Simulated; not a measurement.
Input for the program (plane-wave DFT, PAW):

```yaml
crystal:
  lattice:
    - [3.3040639288, 0.0, 0.0]
    - [-1.6520319644, 2.8614032981, 0.0]
    - [0.0, 0.0, 34.0]
  atoms:
    - { symbol: "Y", position: [0.3333333333, 0.6666666667, 0.5391306271] }
    - { symbol: "Y", position: [0.6666666667, 0.3333333333, 0.4608693729] }
    - { symbol: "N", position: [0.0, 0.0, 0.5] }
    - { symbol: F, position: [0.6666666667, 0.3333333333, 0.5760621684] }
    - { symbol: F, position: [0.3333333333, 0.6666666667, 0.4239378316] }
  periodic: [true, true, false]
basis:
  ecutwfc: 420
kpoints:
  mp_grid: { grid: [12, 12, 1] }
  band_path:
    path:
      - [0, 0, 0]
      - [0.5, 0, 0]
      - [0.333333333333, 0.333333333333, 0]
      - [0, 0, 0]
    npoints: 8
hamiltonian:
  xc: pbe
  dispersion: d3bj
scf:
  occupations: { method: gaussian, width: 0.1 }
output:
  forces: true
  stress: true
  eigenvalues: true
relax:
  adjacent_minimum: "off"
  f_tol: 0.01
  max_steps: 40
```

It can be run as
```bash
dft run input.yaml --threads 1 --pin off --backend cpu --events-out ev --progress --plain --runs-dir out  # memory cap (--max-ram) not shown
```

All numbers below come from DFT PBE+D3(BJ), scalar-relativistic, plane waves, PAW.

Abridged output:

```
Warning: output.stress: scf.convergence.dr2_threshold = 1e-7 eV (the SCF's general default) is looser than the 5e-10 eV advised for a printed stress (1e-10 eV for each atom of the cell: 5). ...
Pseudopotentials: kind: paw
Pseudopotential: Y, paw, valence charge 11, recommended cutoff 420 eV (normal)
Pseudopotential: N, paw, valence charge 5, recommended cutoff 420 eV (normal)
Pseudopotential: F, paw, valence charge 7, recommended cutoff 420 eV (normal)
Functional definition: PBE
Crystal: 5 atoms, lattice volume = 321.445 Å³
Basis set: ecut = 420 eV, 6413 PW (Γ), exchange–correlation on 48×48×480 points (8 copies of the dense FFT grid, shifted against one another)
Bands: 26, of which v1, the nominal top of the filled ones, is band 21 counted from 1 (20 counted from 0)
Symmetry: 12 space group operations
Space group: P-3m1 (ITA 164), of the structure as read, at distance tolerance 6.9e-5 Å
k-points: 19 of 144
Initial density: superposition of atomic densities (neutral atoms: chi_scale 0, normalization atom), corrected by the library's trained network
Initial wavefunctions: pseudopotential atomic-orbital guess
Functional: x = pbe(κ = 0.804, μ = 0.21951497), c = pbe(β = 0.06672455)
SCF iter   1: F=—  HF=-9707.099456 eV  |F-HF|=—  |Δ(HF+E_count)|=         —  Δρ=2.51e-3  dr2=2.03e-2  ethr=1.77e-3  ⟨swp⟩=10.8  Hψ=3488  notcnv=0
SCF iter   2: F=—  HF=-9707.105193 eV  |F-HF|=—  |Δ(HF+E_count)|=   5.74e-3  Δρ=3.37e-3  dr2=3.04e-2  ethr=4.94e-5  ⟨swp⟩=3.3  Hψ=1409  notcnv=0  defer=20
SCF iter   3: F=—  HF=-9707.098559 eV  |F-HF|=—  |Δ(HF+E_count)|=   6.63e-3  Δρ=6.56e-4  dr2=1.32e-3  ethr=4.94e-5  ⟨swp⟩=2.2  Hψ=869  notcnv=0  defer=21
SCF iter   4: F=—  HF=-9707.098238 eV  |F-HF|=—  |Δ(HF+E_count)|=   3.21e-4  Δρ=1.86e-4  dr2=1.02e-4  ethr=3.22e-6  ⟨swp⟩=3.4  Hψ=1028  notcnv=0  defer=15
SCF iter   5: F=—  HF=-9707.098221 eV  |F-HF|=—  |Δ(HF+E_count)|=   1.70e-5  Δρ=4.92e-5  dr2=6.40e-6  ethr=2.49e-7  ⟨swp⟩=3.0  Hψ=990  notcnv=0  defer=15
SCF iter   6: F=-9707.098225 eV  HF=-9707.098224 eV  |F-HF|=8.95e-7  |Δ(HF+E_count)|=   2.59e-6  Δρ=1.68e-5  dr2=6.75e-7  ethr=6.10e-9  ⟨swp⟩=18.8  Hψ=3447  notcnv=0
SCF 1 converged in 6 iterations: F = -9707.098225 eV  dr2 = 6.75e-7
relax step   1: F+E_penalty+E_count = -9707.09822454 eV  Δ(F+E_penalty+E_count) = +0.000e0 eV  max|allowed force component| = 5.861e-1 eV/Å  Δτ_max = 0.0000 Å  (6 SCF iters, dr2 threshold 2.50e-6 eV, accepted)
Initial density: handed on by an earlier stage of this run
Initial wavefunctions: those handed on with the density
SCF iter   1: F=—  HF=-9707.146940 eV  |F-HF|=—  |Δ(HF+E_count)|=         —  Δρ=8.45e-3  dr2=3.18e-1  ethr=7.73e-4  ⟨swp⟩=1.7  Hψ=2706  notcnv=0  defer=21
SCF iter   2: F=—  HF=-9707.123333 eV  |F-HF|=—  |Δ(HF+E_count)|=   2.36e-2  Δρ=7.98e-3  dr2=2.66e-1  ethr=7.73e-4  ⟨swp⟩=5.3  Hψ=1521  notcnv=0  defer=22
SCF iter   3: F=—  HF=-9707.066922 eV  |F-HF|=—  |Δ(HF+E_count)|=   5.64e-2  Δρ=2.20e-3  dr2=1.84e-2  ethr=6.48e-4  ⟨swp⟩=3.4  Hψ=1009  notcnv=0  defer=23
SCF iter   4: F=—  HF=-9707.063374 eV  |F-HF|=—  |Δ(HF+E_count)|=   3.55e-3  Δρ=3.31e-4  dr2=2.33e-4  ethr=4.48e-5  ⟨swp⟩=3.2  Hψ=888  notcnv=0  defer=23
SCF iter   5: F=—  HF=-9707.063536 eV  |F-HF|=—  |Δ(HF+E_count)|=   1.62e-4  Δρ=1.55e-4  dr2=5.43e-5  ethr=5.69e-7  ⟨swp⟩=3.3  Hψ=1090  notcnv=0  defer=23
SCF iter   6: F=-9707.063535 eV  HF=-9707.063533 eV  |F-HF|=1.57e-6  |Δ(HF+E_count)|=   2.66e-6  Δρ=4.40e-5  dr2=4.21e-6  ethr=5.24e-8  ⟨swp⟩=19.9  Hψ=3505  notcnv=0
SCF 2 converged in 6 iterations: F = -9707.063535 eV  dr2 = 4.21e-6
relax step   2: F+E_penalty+E_count = -9707.06353454 eV  Δ(F+E_penalty+E_count) = +3.469e-2 eV  max|allowed force component| = 9.855e-1 eV/Å  Δτ_max = 0.1835 Å  (6 SCF iters, dr2 threshold 2.15e-5 eV, rejected (line search))
SCF iter   1: F=—  HF=-9707.174508 eV  |F-HF|=—  |Δ(HF+E_count)|=         —  Δρ=4.55e-3  dr2=7.13e-2  ethr=2.40e-3  ⟨swp⟩=4.7  Hψ=1353  notcnv=0  defer=24
SCF iter   2: F=—  HF=-9707.171099 eV  |F-HF|=—  |Δ(HF+E_count)|=   3.41e-3  Δρ=4.66e-3  dr2=8.39e-2  ethr=1.74e-4  ⟨swp⟩=4.6  Hψ=1421  notcnv=0  defer=22
SCF iter   3: F=—  HF=-9707.155303 eV  |F-HF|=—  |Δ(HF+E_count)|=   1.58e-2  Δρ=1.67e-3  dr2=1.03e-2  ethr=1.74e-4  ⟨swp⟩=2.3  Hψ=769  notcnv=0  defer=22
SCF iter   4: F=—  HF=-9707.153025 eV  |F-HF|=—  |Δ(HF+E_count)|=   2.28e-3  Δρ=2.50e-4  dr2=2.46e-4  ethr=2.51e-5  ⟨swp⟩=3.0  Hψ=923  notcnv=0  defer=22
SCF iter   5: F=—  HF=-9707.153042 eV  |F-HF|=—  |Δ(HF+E_count)|=   1.69e-5  Δρ=9.54e-5  dr2=2.10e-5  ethr=6.00e-7  ⟨swp⟩=3.5  Hψ=1070  notcnv=0  defer=22
SCF iter   6: F=—  HF=-9707.152956 eV  |F-HF|=—  |Δ(HF+E_count)|=   8.52e-5  Δρ=2.42e-5  dr2=1.52e-6  ethr=5.11e-8  ⟨swp⟩=3.0  Hψ=991  notcnv=0  defer=22
SCF iter   7: F=—  HF=-9707.152957 eV  |F-HF|=—  |Δ(HF+E_count)|=   5.17e-7  Δρ=9.44e-6  dr2=2.35e-7  ethr=3.71e-9  ⟨swp⟩=3.6  Hψ=1145  notcnv=0  defer=22
SCF iter   8: F=-9707.152957 eV  HF=-9707.152957 eV  |F-HF|=5.81e-9  |Δ(HF+E_count)|=   1.69e-7  Δρ=5.88e-6  dr2=6.94e-8  ethr=2.44e-10  ⟨swp⟩=20.2  Hψ=3492  notcnv=0
SCF 3 converged in 8 iterations: F = -9707.152957 eV  dr2 = 6.94e-8
relax step   3: F+E_penalty+E_count = -9707.15295704 eV  Δ(F+E_penalty+E_count) = -5.473e-2 eV  max|allowed force component| = 3.262e-2 eV/Å  Δτ_max = 0.0892 Å  (8 SCF iters, accepted)
SCF iter   1: F=—  HF=-9707.153158 eV  |F-HF|=—  |Δ(HF+E_count)|=         —  Δρ=1.05e-4  dr2=8.80e-5  ethr=9.53e-7  ⟨swp⟩=2.1  Hψ=1010  notcnv=0
SCF iter   2: F=—  HF=-9707.153045 eV  |F-HF|=—  |Δ(HF+E_count)|=   1.13e-4  Δρ=6.96e-5  dr2=2.46e-5  ethr=2.15e-7  ⟨swp⟩=4.0  Hψ=1287  notcnv=0
SCF iter   3: F=—  HF=-9707.153038 eV  |F-HF|=—  |Δ(HF+E_count)|=   7.27e-6  Δρ=2.31e-5  dr2=1.14e-6  ethr=5.99e-8  ⟨swp⟩=2.8  Hψ=893  notcnv=0
SCF iter   4: F=-9707.153038 eV  HF=-9707.153038 eV  |F-HF|=1.11e-7  |Δ(HF+E_count)|=   3.38e-7  Δρ=4.48e-6  dr2=4.44e-8  ethr=2.44e-10  ⟨swp⟩=12.9  Hψ=3740  notcnv=0
SCF iter   5: F=-9707.153038 eV  HF=-9707.153038 eV  |F-HF|=2.60e-8  |Δ(HF+E_count)|=   1.04e-7  Δρ=1.52e-6  dr2=6.11e-9  ethr=1.08e-10  ⟨swp⟩=4.9  Hψ=2045  notcnv=0
SCF iter   6: F=-9707.153038 eV  HF=-9707.153038 eV  |F-HF|=3.22e-9  |Δ(HF+E_count)|=   2.58e-8  Δρ=5.02e-7  dr2=6.85e-10  ethr=1.49e-11  ⟨swp⟩=3.4  Hψ=1884  notcnv=0
SCF 4 converged in 6 iterations: F = -9707.153038 eV  dr2 = 6.85e-10
relax step   4: F+E_penalty+E_count = -9707.15303775 eV  Δ(F+E_penalty+E_count) = -8.071e-5 eV  max|allowed force component| = 1.051e-3 eV/Å  Δτ_max = 0.0027 Å  (6 SCF iters, accepted)
SCF converged after 6 iterations
Free energy (F): -9707.153038 eV
Harris-Foulkes:  -9707.153038 eV  (|F-HF|=3.22e-9)
Internal energy: -9707.148637 eV  (E = F + TS)
E sigma→0 (E₀):  -9707.150837 eV
Entropy (-TS):   -0.004401 eV (-0.880 meV/atom)
Fermi energy:    -3.689687 eV
--- Per-component energies (eV) ---
  E_band       = -837.242962
  E_kinetic    = 1166.360049
  E_local      = -103597.054880  (includes V_loc(G=0)·N_el)
  E_nonlocal   = 292.147924
  E_hartree    = 51123.394232
  E_xc         = -572.783383
  E_vxc        = -687.719325  (∫ρ·V_xc dr)
  E_paw        = -6179.135296  (= ΣΔE_a)
  E_vpaw       = -257.768820  (= ΣTr[D̂ρ^β])
  E_aug_tail   = 0.004202  (compensation charges beyond the density's cutoff)
  E_ewald      = 48060.798223
  E_disp       = -0.879708  (pairwise vdW)
  E_smearing   = -0.004401  (= −TS)
--- Forces (eV/Å), atoms counted from 1 ---
  atom   1  Y      0.00000000     0.00000000     0.00105096
  atom   2  Y      0.00000000     0.00000000    -0.00105096
  atom   3  N      0.00000000     0.00000000     0.00000000
  atom   4  F      0.00000000     0.00000000    -0.00080009
  atom   5  F      0.00000000     0.00000000     0.00080009
--- 2D stress c σ (N/m, compression-positive) ---
        8.424027       0.000000       0.000000
        0.000000       8.424027       0.000000
        0.000000       0.000000       0.000000
  P = ½ c Tr σ = 8.4240 N/m
--- Band table (eV; the first three rows and the last of 19) ---
  k-point 0: bands = ["-46.4980", "-46.4026", "-29.6999", "-29.6309", "-26.6034", "-26.1170", "-26.1170", "-26.0651", "-26.0651", "-25.7711", "-17.7494", "-11.3088", "-10.9458", "-10.7794", "-10.7794", "-10.7026", "-10.7026", "-8.2581", "-7.0787", "-7.0787", "-2.6783", "-1.9077 (-1.9077°)", "-1.9077 (-1.9077°)", "-1.8081 (-1.8081°)", "-1.3143", "-0.6619"]
  k-point 1: bands = ["-46.4870", "-46.3945", "-29.6918", "-29.6348", "-26.7036", "-26.1830", "-26.1421", "-26.0746", "-26.0195", "-25.7755", "-17.7382", "-11.2340", "-11.0083", "-10.7763", "-10.7705", "-10.7102", "-10.7011", "-8.1905", "-7.2348", "-7.0927", "-2.6510", "-2.2407", "-1.7507 (-1.7507°)", "-1.5818 (-1.5818°)", "-1.2061", "-0.5737"]
  k-point 2: bands = ["-46.4565", "-46.3723", "-29.6761", "-29.6491", "-26.8934", "-26.3237", "-26.2042", "-26.1063", "-25.9704", "-25.8209", "-17.7106", "-11.1057", "-11.0204", "-10.9064", "-10.7529", "-10.6998", "-10.6893", "-8.0457", "-7.5710", "-7.1220", "-3.1395", "-2.1500", "-1.2926 (-1.2926°)", "-1.1958 (-1.1958°)", "-0.9416", "-0.6020"]
  k-point 18: bands = ["-46.2859", "-46.2859", "-29.7249", "-29.7249", "-27.1452", "-26.7580", "-26.5343", "-26.5343", "-26.0913", "-26.0913", "-17.6270", "-11.1918", "-11.1443", "-10.8442", "-10.8442", "-10.6388", "-10.6388", "-7.9952", "-7.9952", "-7.6100", "-2.1299", "-1.4706", "-1.4706", "-0.7011", "0.6878", "0.6878"]
  ° read free of the cell's end (the report's vacuum.weakly_bound_levels)
--- Relaxed structure (4 steps of the walk, 3 accepted, 0 SCFs on fresh bases) ---
  F+E_penalty+E_count = -9707.15303775 eV   max|allowed force component| = 1.051e-3 eV/Å
  cell:  # Å, volume = 321.4448 Å³
    - [3.30406392, 0.0, 0.0]
    - [-1.65203196, 2.86140329, 0.0]
    - [0.0, 0.0, 34.0]
  atoms:
    - { symbol: Y, position: [0.33333333, 0.66666666, 0.54005491] }
    - { symbol: Y, position: [0.66666666, 0.33333333, 0.45994508] }
    - { symbol: N, position: [0.0, 0.0, 0.5] }
    - { symbol: F, position: [0.66666666, 0.33333333, 0.57876409] }
    - { symbol: F, position: [0.33333333, 0.66666666, 0.42123590] }
```

The relaxation met its thresholds.

Spin polarisation was left out, and a magnetic state may lie lower.

The PBE+D3(BJ) relaxation behind this (5 atoms in its input) took 87 s of wall time on one thread (processor not recorded). The program was a development build.
